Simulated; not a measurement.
Level of theory: DFT PBE, scalar-relativistic, plane waves, PAW. All cells share a 420 eV cutoff and Γ-centred k meshes spaced at most about 0.3 Å⁻¹ (about 0.25 or finer for metals, 2π included). No spin polarisation.

The zero of energy is the elements' standard structures at the same level (O₂ as a molecule); no fitted shifts are applied.

All energies are static (0 K, no zero-point motion). Larger cells and other orderings weren't all tried, so the list isn't exhaustive. These runs have no spin–orbit coupling, which can matter for Sb. Kohn–Sham gaps at this level usually fall short of measured ones. The missing spin–orbit coupling can work the other way here.

A search for In3SbO4 gave 7 distinct relaxed structures. Coordination counts O atoms around In and Sb (those within 1.25 times the shortest such distance or 1.15 times the sum of covalent radii; a plus sign parts nearer from farther groups; a slash parts the counts of unlike sites). Cells relaxed within their symmetry can be saddle points.

Problem. What is the best candidate for In3SbO4?

Solution. The one with space group P1 (No. 1), reached from: a relaxed cell, shaken at random and relaxed again. It has a = 5.253 Å, b = 5.622 Å, c = 5.726 Å, α = 105.4°, β = 94.1°, γ = 106.4°, 19.3 Å³/atom, a gap of 0.34 eV on the mesh. In on its first site is surrounded by 4 O at 2.04–2.10 Å; In on its second site is surrounded by 4 O at 2.17–2.30 Å and 1 Sb at 3.03 Å; around Sb lie 1 O at 2.01 Å, 2 In at 2.89–3.03 Å and 1 O at 3.03 Å; O on its first site has 3 In at 2.04–2.17 Å; 4 more sites not described. Its energy over the elements is −1.071 eV/atom. A negative formation energy is needed for stability but isn't enough: competing phases decide. An observed structure of this formula, if there is one, may be missing.

```
In Sb O
1.0
     5.25289    0.00000    0.00000
    -1.58884    5.39234    0.00000
    -0.41368   -1.70833    5.45003
In Sb O
3 1 4
Direct
  0.20964 0.87396 0.20895
  0.31159 0.26626 0.86682
  0.86469 0.33166 0.36771
  0.64505 0.69207 0.68117
  0.14991 0.48748 0.15609
  0.08007 0.10580 0.49260
  0.53000 0.09961 0.08830
  0.98437 0.91847 0.91367
```

Problem. How much higher is the Pmm2 structure with 15.6 Å³/atom and coordination In 1+4/5, Sb 1+4 (reached from: In3SnAu4 type (Pmm2))?

Solution. 145 meV/atom. It has no gap on its mesh.

Problem. How much higher is the Pmm2 structure with 17.9 Å³/atom and coordination In 2/2+4/6, Sb 2 (reached from: Mn4BiSb3 type (Pmm2))?

Solution. 106 meV/atom. It has no gap on its mesh.
